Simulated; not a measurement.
A plane-wave DFT run (scalar-relativistic PAW potentials unless the input names others): input and command.

```yaml
crystal:
  lattice:
    - [6.2668, 0.0, 0.0]
    - [0.0, 6.2668, 0.0]
    - [0.0, 0.0, 6.2668]
  atoms:
    - { symbol: Te, position: [0.0, 0.0, 0.0] }
    - { symbol: Cl, position: [0.5, 0.5, 0.5] }
    - { symbol: Cs, position: [0.5, 0.5, 0.0] }
    - { symbol: Cs, position: [0.5, 0.0, 0.5] }
    - { symbol: Cs, position: [0.0, 0.5, 0.5] }
basis:
  ecutwfc: 420
kpoints:
  mp_grid: { grid: [6, 6, 6] }
hamiltonian:
  xc: lda
  hubbard: { sites: [{ species: Te, l: f, u_eff: 30.0 }] }
scf:
  occupations: { method: gaussian, width: 0.02 }
  max_iter: 75
output:
  forces: true
  eigenvalues: true
  stress: true
```

```bash
dft run input.yaml --threads 1 --pin off --max-ram 1228MiB --backend cpu --events-out ev --progress --plain --runs-dir out
```

What is wrong with this input?

The program refuses it, because of a U on a shell that isn't there (hamiltonian.hubbard: not typed → {"sites": [{"species": "Te", "l": "f", "u_eff": 30.0}]}). Without that key it is accepted.

Abridged log:
```
Error: inconsistent input (hamiltonian.hubbard.sites[].l, hamiltonian.hubbard.sites[].shell): the file of Te doesn't list 4f, and it can't be added: PBE doesn't bind the shell 4f of the free atom, whose level lies at +1.11 eV. Type an atom or ion with it (hamiltonian.pseudopotentials.projection_atoms), take another file or name another shell
```